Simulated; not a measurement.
The calculation used DFT PBE, scalar-relativistic, plane waves, PAW. All cells share a 420 eV cutoff and Γ-centred k meshes spaced at most about 0.3 Å⁻¹ (about 0.25 or finer for metals, 2π included). No spin polarisation in the final relaxations.

Temperature and zero-point effects are left out.

Compare these two cells of MgZn2Te3, each relaxed at this level.

A. Space group I4/mmm (No. 139), tetragonal, a = 4.118 Å, c = 17.696 Å. Mg has 6 Te at 2.91–2.98 Å; around Zn lie 6 Te at 2.91–2.96 Å; Te on a site of symmetry 4/mmm is surrounded by 4 Mg at 2.91 Å and 2 Zn at 2.96 Å; around Te on a site of symmetry 4mm lie 5 Zn at 2.91 Å and 1 Mg at 2.98 Å.

B. Space group P-3m1 (No. 164), trigonal, a = 4.148 Å, c = 20.197 Å. Around Mg lie 6 Te at 2.97 Å and 2 Zn at 3.39–3.40 Å; Zn on a site of symmetry -3m is surrounded by 6 Te at 2.91 Å and 2 Zn at 3.32 Å; around Zn on a second site of symmetry -3m lie 6 Te at 2.90 Å and 2 Mg at 3.39 Å; Zn on a site of symmetry 3m has 6 Te at 2.90–2.91 Å, 1 Zn at 3.32 Å and 1 Mg at 3.40 Å; around Te on its first site lie 3 Zn at 2.90 Å and 3 Mg at 2.97 Å; 2 more sites not described.

Question: Which form is favoured at zero pressure, and by what margin per atom?

Answer: They are level within the accuracy (under 1 meV/atom apart). A has Mg and Zn ordered on rock salt sites, space group I4/mmm (No. 139), 25.0 Å³/atom and no gap on its mesh; B has Mg and Zn ordered on nickel arsenide sites, space group P-3m1 (No. 164), 25.1 Å³/atom and no gap. Both come from invented guesses.

The k mesh leaves some 4 meV/atom of noise in the energy of each metallic cell. These runs have no spin–orbit coupling, which can matter for Te. Cells relaxed within their symmetry can be saddle points.

Of two of the runs behind this (PBE cell relaxation; inputs of 6 to 12 atoms), the shorter took 13 min of wall time and the longer 17 min, on one thread of AMD EPYC 7571. Launch command: `dft run input.yaml --threads 1 --pin off --max-ram 2560MiB --backend cpu --events-out ev --progress --plain --runs-dir out`. The hosts were shared, and the program was a development build.
